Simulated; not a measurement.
The elements of this relaxed trial crystal are hidden behind letters.

```
lattice vectors (Å)
   4.6136    0.0000    0.0000
  -2.3068    3.9955    0.0000
   0.0000    0.0000   11.3209
fractional positions
X 0.6667 0.3333 0.7540
X 0.6667 0.3333 0.2460
X 0.0000 0.0000 0.0000
Z 0.0000 0.0000 0.5000
Q 0.0000 0.0000 0.2452
Q 0.0000 0.0000 0.7548
Q 0.6667 0.3333 0.0000
Q 0.6667 0.3333 0.5000
```

Computed with an electronic-structure code, DFT PBE, scalar-relativistic, plane waves, PAW. Cutoff 420 eV, Γ-centred 12×12×4 mesh (8-atom cell), Gaussian smearing of 0.10 eV, no spin polarisation.

* Space group: P-6m2 (No. 187)
* Conventional cell: a = 4.614 Å, c = 11.321 Å
* Volume per atom: 26.09 Å³
* Density: 4.65 g/cm³
* Energy over the elements: −0.47 eV/atom
* Gap on the 12×12×4 mesh of the 8-atom cell: 0 eV (a metal)

Energies are uncorrected and count from the elements' standard states at the same level.

Task: X is a d-block element of period 5, Z is a p-block element of period 5 and Q is a p-block element of period 3. Which elements are they?

Result: X = Cd, Z = Sn, Q = S, so the formula is Cd3SnS4. Density times volume gives a mean mass of 4.65 × 26.09/1.6605 = 73.1 u per atom, and this set has 73.0 u. Cd on a site of symmetry 3m is surrounded by 5 S at 2.66–2.88 Å; around Sn lie 3 S at 2.66 Å and 2 S at 2.88 Å; around S on a site of symmetry 3m lie 4 Cd at 2.66–2.78 Å and 1 Sn at 2.88 Å; 3 more sites not described. Other sets within the hints have nearly the same mass, so mass alone doesn't settle it; this one was computed.

A structure relaxed within its symmetry needn't be a true minimum. Another cell of the same search, in I-42m, lies 47 meV/atom lower, so this cell isn't the stable form at this level.

Run times: 3 of the runs behind this (PBE cell relaxation; inputs of 8 atoms) took 98 s to 8 min of wall time each, on one thread of Intel Xeon at 2.5 GHz (Skylake/Cascade Lake). Launch command: `dft run input.yaml --threads 1 --pin off --max-ram 2560MiB --backend cpu --events-out ev --progress --plain --runs-dir out`. The hosts were shared with other jobs. The program was a development build.
